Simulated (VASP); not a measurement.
# Si8H3 in VASP: settings compared

One slab, Si8H3, is run at these levels: optB86b-vdW, rev-vdW-DF2, LDA, PBEsol, PBE+D3; tasks: single point.

All numbers are computed with VASP 6.6.1; they aren't measurements. Logs are shortened: lines on timing, memory, paths and dates and some standing lists are left out, and cuts for length are marked.

**1. Starting point**

The cell holds a slab with vacuum, 66 atoms: a = 10.862 Å, b = 10.862 Å, c = 23.428 Å, α = 90.00°, β = 90.00°, γ = 90.00°.

The cell was built by a generator and needn't be a form met in nature.

**2. Single point, optB86b-vdW**

INCAR reads:

```
SYSTEM = Si8H3
PREC     = Accurate       ! precision mode
ENCUT    = 400            ! plane-wave cutoff, eV
EDIFF    = 1E-6           ! SCF threshold, eV
ISMEAR   = 0              ! smearing method
SIGMA    = 0.05           ! smearing width, eV
LREAL    = Auto         
LASPH    = .TRUE.         ! aspherical terms in the spheres
NELM     = 60             ! most SCF steps
ALGO     = Normal         ! electronic algorithm
ISIF     = 2              ! what is computed and relaxed
LWAVE    = .FALSE.        ! write WAVECAR
LCHARG   = .FALSE.        ! write CHGCAR
GGA      = MK             ! functional
LUSE_VDW = .TRUE.       
AGGAC    = 0.0          
PARAM1   = 0.1234       
PARAM2   = 1.0          
NBANDS   = 144            ! bands
ISYM     = 0            
NCORE    = 4
```

KPOINTS reads:

```
regular mesh
0
G
  1 1 1
  0 0 0
```

POSCAR reads:

```
Si8H3                                   
1.0
    7.6805938572      7.6805938572      0.0000000000
   -7.6805938572      7.6805938572      0.0000000000
    0.0000000000      0.0000000000     23.4276500000
  Si              H             
    48    18
Selective dynamics
Direct
     0.6957454644335953    0.3011972533687277    0.4071510132685963   T   T   T
     0.8172303386439898    0.6808471335657131    0.4101230707174423   T   T   T
     0.0597216293235246    0.9443763491217892    0.4085593389241922   T   T   T
     0.3052942980850092    0.1946183538388504    0.4306536683411058   T   T   T
     0.9651579453714084    0.5378431891600780    0.4398309471551599   T   T   T
     0.2110633575812875    0.7900977017435008    0.4251969627671273   T   T   T
[... 32 lines left out ...]
     0.5014750555745271    0.9976993966768058    0.2021758942387437   T   T   T
     0.4967854075358877    0.5029692574236341    0.2031430597874674   T   T   T
     0.8750000000000000    0.3750000000000000    0.1455075519999980   F   F   F
     0.8750000000000000    0.8750000000000000    0.1455075519999980   F   F   F
     0.1250000000000000    0.1250000000000000    0.1455075519999980   F   F   F
     0.3750000000000000    0.3750000000000000    0.1455075519999980   F   F   F
     0.1250000000000000    0.6250000000000000    0.1455075519999980   F   F   F
     0.3750000000000000    0.8750000000000000    0.1455075519999980   F   F   F
[... 16 lines left out ...]
     0.7016281893000027    0.5483718106999973    0.1067115139999970   F   F   F
     0.5483718106999973    0.7016281893000027    0.1067115139999970   F   F   F
     0.2283937346846074    0.7710820447136753    0.4880638931785867   T   T   T
     0.2551535061245290    0.2369264612976949    0.4872518177488566   T   T   T
```

Potentials or basis: VASP PAW PBE potentials, release 64 (Si, H).

Run with:

```sh
> cat potpaw_PBE.64/Si/POTCAR potpaw_PBE.64/H/POTCAR > POTCAR
> mpirun -np 8 vasp_gam > vasp.out
```

OUTCAR:

```text
SYSTEM = Si8H3
   PREC = Accurate
   ENCUT = 400
   EDIFF = 1E-6
   ISMEAR = 0
   LREAL = Auto
   LASPH = .TRUE.
   NELM = 60
   ISIF = 2
   GGA = MK
   ISYM = 0

 ion  position               nearest neighbor table
   1  0.696  0.301  0.407-   8 2.29  15 2.31   9 2.32  20 3.09  24 3.14
   2  0.817  0.681  0.410-  10 2.34  16 2.34   5 2.34  24 3.09
   3  0.060  0.944  0.409-  10 2.29  11 2.30   6 2.38  19 3.11
   4  0.305  0.195  0.431-  66 1.51  11 2.37  12 2.37   7 2.45
   5  0.965  0.538  0.440-   2 2.34   9 2.38  13 2.38
   6  0.211  0.790  0.425-  65 1.50  14 2.35  13 2.35   3 2.38
   7  0.460  0.034  0.445-  15 2.38  14 2.38   4 2.45
   8  0.549  0.448  0.423-   1 2.29  16 2.31  12 2.33
   9  0.879  0.390  0.377-   1 2.32  24 2.36  17 2.36   5 2.38
  10  0.877  0.872  0.374-   3 2.29   2 2.34  23 2.35  18 2.42
  11  0.137  0.127  0.375-   3 2.30  17 2.35   4 2.37  19 2.37
  12  0.378  0.366  0.377-   8 2.33  20 2.34  21 2.37   4 2.37
  13  0.114  0.626  0.377-  18 2.34   6 2.35  21 2.36   5 2.38
  14  0.374  0.890  0.378-  19 2.34   6 2.35  22 2.37   7 2.38
  15  0.605  0.118  0.379-   1 2.31  23 2.37  20 2.37   7 2.38
  16  0.625  0.618  0.376-   8 2.31   2 2.34  22 2.36  24 2.38
  17  0.000  0.252  0.323-  11 2.35   9 2.36  29 2.36  25 2.38
  18  0.005  0.748  0.312-  27 2.32  26 2.33  13 2.34  10 2.42
  19  0.252  0.998  0.313-  27 2.32  28 2.33  14 2.34  11 2.37   3 3.11
  20  0.499  0.250  0.315-  32 2.33  12 2.34  28 2.34  15 2.37   1 3.09
  21  0.249  0.499  0.325-  13 2.36  12 2.37  29 2.38  30 2.38
  22  0.497  0.754  0.324-  16 2.36  14 2.37  31 2.37  30 2.38
  23  0.744  0.003  0.322-  10 2.35  31 2.36  15 2.37  25 2.37
  24  0.751  0.500  0.313-  32 2.33  26 2.33   9 2.36  16 2.38   2 3.09   1 3.14
  25  0.873  0.127  0.264-  23 2.37  17 2.38  33 2.38  35 2.38
  26  0.876  0.625  0.257-  18 2.33  37 2.33  34 2.33  24 2.33
  27  0.126  0.877  0.257-  18 2.32  19 2.32  35 2.33  38 2.33
  28  0.375  0.125  0.257-  19 2.33  36 2.33  39 2.33  20 2.34
  29  0.126  0.375  0.263-  17 2.36  36 2.37  37 2.37  21 2.38
  30  0.374  0.626  0.265-  22 2.38  38 2.38  40 2.38  21 2.38
[... 16 lines left out ...]
  47  0.625  0.125  0.146-  61 1.49  62 1.49  39 2.34  33 2.34
  48  0.625  0.625  0.146-  63 1.49  64 1.49  34 2.34  40 2.35
  49  0.952  0.298  0.107-  41 1.49
  50  0.798  0.452  0.107-  41 1.49
  51  0.952  0.798  0.107-  42 1.49
  52  0.798  0.952  0.107-  42 1.49
  53  0.202  0.048  0.107-  43 1.49
  54  0.048  0.202  0.107-  43 1.49
[... 10 lines left out ...]
  65  0.228  0.771  0.488-   6 1.50
  66  0.255  0.237  0.487-   4 1.51

IMPORTANT INFORMATION: All symmetrisations will be switched off!
NOSYMM: (Re-)initialisation of all symmetry stuff for point group C_1.

----------------------------------------------------------------------------------------

                                     Primitive cell

  volume of cell :    2764.0655

  direct lattice vectors                    reciprocal lattice vectors
     7.680593857  7.680593857  0.000000000     0.065099133  0.065099133  0.000000000
    -7.680593857  7.680593857  0.000000000    -0.065099133  0.065099133  0.000000000
     0.000000000  0.000000000 23.427650000     0.000000000  0.000000000  0.042684606

  length of vectors
    10.862000000 10.862000000 23.427650000     0.092064077  0.092064077  0.042684606

  position of ions in fractional coordinates (direct lattice)
     0.695745464  0.301197253  0.407151013
     0.817230339  0.680847134  0.410123071
     0.059721629  0.944376349  0.408559339
     0.305294298  0.194618354  0.430653668
     0.965157945  0.537843189  0.439830947
     0.211063358  0.790097702  0.425196963
[... 58 lines left out ...]
     0.228393735  0.771082045  0.488063893
     0.255153506  0.236926461  0.487251818

  ion indices of the primitive-cell ions
   primitive index   ion index
                 1           1
                 2           2
                 3           3
                 4           4
                 5           5
                 6           6
[... 58 lines left out ...]
                65          65
                66          66

----------------------------------------------------------------------------------------

 KPOINTS: regular mesh

Automatic generation of k-mesh.
 Grid dimensions read from file:
 generate k-points for:    1    1    1

 Generating k-lattice:

  Cartesian coordinates                     Fractional coordinates (reciprocal lattice)
     0.065099133  0.065099133  0.000000000     1.000000000  0.000000000  0.000000000
    -0.065099133  0.065099133  0.000000000     0.000000000  1.000000000  0.000000000
     0.000000000  0.000000000  0.042684606     0.000000000  0.000000000  1.000000000

  Length of vectors
     0.092064077  0.092064077  0.042684606

  Shift w.r.t. Gamma in fractional coordinates (k-lattice)
     0.000000000  0.000000000  0.000000000

 Subroutine IBZKPT returns following result:
 ===========================================

 Found      1 irreducible k-points:

 Following reciprocal coordinates:
            Coordinates               Weight
  0.000000  0.000000  0.000000      1.000000
   k-points           NKPTS =      1   k-points in BZ     NKDIM =      1   number of bands    NBANDS=    144
   number of dos      NEDOS =    301   number of ions     NIONS =     66
   total plane-waves  NPLWV = 829440
   dimension x,y,z NGX =    72 NGY =   72 NGZ =  160
   dimension x,y,z NGXF=   144 NGYF=  144 NGZF=  320
   ions per type =              48  18
   NGX,Y,Z   is equivalent  to a cutoff of  11.02, 11.02, 11.35 a.u.
   NGXF,Y,Z  is equivalent  to a cutoff of  22.04, 22.04, 22.71 a.u.
 SYSTEM =  Si8H3
   PREC   = accura    normal or accurate (medium, high low for compatibility)
   ISTART =      0    job   : 0-new  1-cont  2-samecut
   ICHARG =      2    charge: 1-file 2-atom 10-const
   ISPIN  =      1    spin polarized calculation?
   LNONCOLLINEAR =      F non collinear calculations
   LSORBIT =      F    spin-orbit coupling
   LASPH  =      T    aspherical Exc in radial PAW
   ENCUT  =  400.0 eV  29.40 Ry    5.42 a.u.  17.71 17.71 38.20*2*pi/ulx,y,z
   NELM   =     60;   NELMIN=  2; NELMDL= -5     # of ELM steps
   EDIFF  = 0.1E-05   stopping-criterion for ELM
   LREAL  =      T    real-space projection
   EDIFFG = 0.1E-04   stopping-criterion for IOM
   NSW    =      0    number of steps for IOM
   IBRION =     -1    ionic relax: 0-MD 1-quasi-New 2-CG
   NFREE  =      0    steps in history (QN), initial steepest desc. (CG)
   ISIF   =      2    stress and relaxation
   ISYM   =      0    0-nonsym 1-usesym 2-fastsym
   POTIM  = 0.5000    time-step for ionic-motion
   TEBEG  =    0.0;   TEEND  =   0.0 temperature during run
   PSTRESS=    0.0 pullay stress
   NELECT =     210.0000    total number of electrons
   NUPDOWN=      -1.0000    fix difference up-down
   EMIN   =  10.00;   EMAX   =-10.00  energy-range for DOS
   EFERMI =   0.00;   METHOD = LEGACY
   ISMEAR =     0;   SIGMA  =   0.05  broadening in eV -4-tet -1-fermi 0-gaus
   EFERMI_NEDOS =   21; number of points for ismear=-14 and -15
   IALGO  =     38    algorithm
   IMIX   =      4    mixing-type and parameters
     AMIX     =   0.40;   BMIX     =  1.00
     AMIX_MAG =   1.60;   BMIX_MAG =  1.00
  volume/ion in A,a.u.               =      41.88       282.62
  Fermi-wavevector in a.u.,A,eV,Ry     =   0.693370  1.310280  6.541167  0.480762
  Thomas-Fermi vector in A             =   1.775565
   LORBIT       =      0    0 simple, 1 ext, 2 COOP (PROOUT), +10 PAW based schemes
   GGA     = MK    functional components
   LHFCALC =     F    Hartree Fock is set to
   AEXX    =    0.0000 exact exchange contribution
   IVDW_NL    =     1    kernel type
   BPARAM     = 6.3000
   IVDW    =     0    specifies the selected vdW correction
   LEPSILON=     F    determine dielectric tensor
   LRPA    =     F    only Hartree local field effects (RPA)
 non-spin polarized calculation
 Gauss-broadening in eV      SIGMA  =   0.05
  energy-cutoff  :      400.00
  volume of cell :     2764.07
 maximum number of plane-waves:     25105
 NGX is ok and might be reduce to    70
   NGX = 35   NGY = 35   NGZ = 77

 number of electron     209.9999964 magnetization

 Free energy of the ion-electron system (eV)
  ---------------------------------------------------
  ext. energy  EPLUGINS =         0.00000000
  ---------------------------------------------------
  free energy    TOTEN  =      -250.11554883 eV

  energy without entropy =     -250.11554883  energy(sigma->0) =     -250.11554883

 E-fermi :  -0.9057     XC(G=0):  -4.4122

 val. band max:       -1.1587928088   @ k =   0.0000   0.0000   0.0000
 cond. band min:      -0.6738967140   @ k =   0.0000   0.0000   0.0000
 fundamental gap:      0.4848960947
 Fermi energy:        -0.9057497611

 k-point     1 :       0.0000    0.0000    0.0000
  band No.  band energies     occupation
      1     -12.8005      2.00000
      2     -11.9900      2.00000
      3     -11.9502      2.00000
      4     -11.8007      2.00000
      5     -11.5213      2.00000
      6     -11.4875      2.00000
[... 109 lines left out ...]
    116       0.8835      0.00000
    117       0.9118      0.00000
 [bands above 117 left out]

------------------------ aborting loop because EDIFF is reached ----------------------------------------

  FORCE on cell =-STRESS in cart. coord.  units (eV):
  Direction    XX          YY          ZZ          XY          YZ          ZX
  --------------------------------------------------------------------------------------
  -------------------------------------------------------------------------------------
  Total       25.4334658     14.6599854      4.6097507     -0.0407800     -0.0755939      0.5389013
  in kB       14.7423868      8.4975905      2.6720199     -0.0236380     -0.0438176      0.3123716
  external PRESSURE =       8.6373324 kB  Pullay stress =       0.0000000 kB

 VOLUME and BASIS-vectors are now :
 -----------------------------------------------------------------------------
  energy-cutoff  :      400.00
  volume of cell :     2764.07
      direct lattice vectors                 reciprocal lattice vectors
     7.680593857  7.680593857  0.000000000     0.065099133  0.065099133  0.000000000
    -7.680593857  7.680593857  0.000000000    -0.065099133  0.065099133  0.000000000
     0.000000000  0.000000000 23.427650000     0.000000000  0.000000000  0.042684606

 POSITION                                       TOTAL-FORCE (eV/Angst)
 -----------------------------------------------------------------------------------
      3.03036      7.65711      9.53859        -0.042162     -0.014402     -0.028940
      1.04750     11.50612      9.60822         0.073990     -0.005502     -0.049089
     -6.79467      7.71207      9.57159         0.044333      0.029117      0.009393
      0.85006      3.83963     10.08920         0.000691     -0.008477      0.033574
      3.28203     11.54394     10.30421        -0.005182     -0.007695      0.092593
     -4.44733      7.68951      9.96137        -0.027313      0.000239      0.017119
[... 58 lines left out ...]
     -4.16817      7.67657     11.43419         0.024918     -0.000532      0.081244
      0.13999      3.77947     11.41517        -0.026634     -0.000710      0.043570
 -----------------------------------------------------------------------------------
    total drift:                               -0.008709      0.000450     -0.028490

  FREE ENERGIE OF THE ION-ELECTRON SYSTEM (eV)
  ---------------------------------------------------
  free  energy   TOTEN  =      -250.1155488296 eV

  energy  without entropy=     -250.1155488296  energy(sigma->0) =     -250.11554883

Total vdW correction in eV:     37.7977819
```

It took 6.1 min on 8 MPI ranks of Intel Xeon 6975P-C (Granite Rapids), shared host; peak memory 0.83 GiB.

What came out:

```yaml
Free_energy: -250.1155 eV
Largest_force: 0.368 eV/Å
Band_gap_on_the_k_mesh: 0.48 eV, direct
```

Forces in eV/Å, atoms in the order of the input:
```
Si  -0.042 -0.014 -0.029
Si   0.074 -0.006 -0.049
Si   0.044  0.029  0.009
Si   0.001 -0.008  0.034
Si  -0.005 -0.008  0.093
Si  -0.027  0.000  0.017
Si   0.052  0.000  0.128
Si   0.010 -0.006  0.093
Si  -0.011 -0.015  0.062
Si   0.006 -0.033  0.075
Si   0.000 -0.036  0.057
Si  -0.017  0.002  0.056
Si  -0.002 -0.007  0.050
Si   0.019  0.000  0.039
Si   0.007  0.030  0.041
Si  -0.007  0.047  0.065
Si  -0.004 -0.004  0.011
Si  -0.043 -0.010  0.079
Si  -0.027 -0.028  0.038
Si   0.031  0.035  0.038
Si   0.007  0.001  0.005
Si   0.009  0.001  0.009
Si   0.009  0.004  0.012
Si  -0.003  0.023  0.099
Si  -0.003 -0.003 -0.008
Si  -0.009 -0.001 -0.022
Si  -0.012  0.005 -0.008
Si   0.000  0.004 -0.023
Si   0.002  0.011 -0.014
Si   0.004 -0.006 -0.006
Si   0.001  0.003 -0.012
Si  -0.001 -0.011 -0.017
Si   0.006  0.002 -0.012
Si   0.003  0.003 -0.028
Si  -0.010  0.001 -0.018
Si  -0.001 -0.001 -0.028
Si   0.016 -0.003 -0.030
Si   0.010 -0.003 -0.028
Si   0.008  0.004 -0.022
Si  -0.013 -0.003 -0.022
Si   0.212 -0.009 -0.100
Si  -0.292  0.009 -0.131
Si  -0.306  0.018 -0.111
Si  -0.273  0.035 -0.111
Si   0.275  0.054 -0.195
Si   0.298 -0.048 -0.210
Si   0.226 -0.005 -0.112
Si  -0.250 -0.053 -0.080
H   -0.313 -0.025 -0.015
H    0.301  0.010  0.043
H   -0.293  0.024  0.065
H    0.310 -0.001 -0.029
H   -0.295 -0.030  0.062
H    0.320  0.007 -0.034
H   -0.297  0.029  0.052
H    0.342 -0.017 -0.026
H   -0.342  0.024 -0.031
H    0.302  0.004  0.044
H   -0.337 -0.017 -0.041
H    0.303 -0.009  0.044
H   -0.308  0.019 -0.028
H    0.301 -0.008  0.044
H   -0.294 -0.024  0.058
H    0.328  0.018 -0.014
H    0.025 -0.001  0.081
H   -0.027 -0.001  0.044
```

Caveat: the PAW data sets were made with another functional, which shifts forces and pressure a little.

(Part 1 of 3 ends here.)
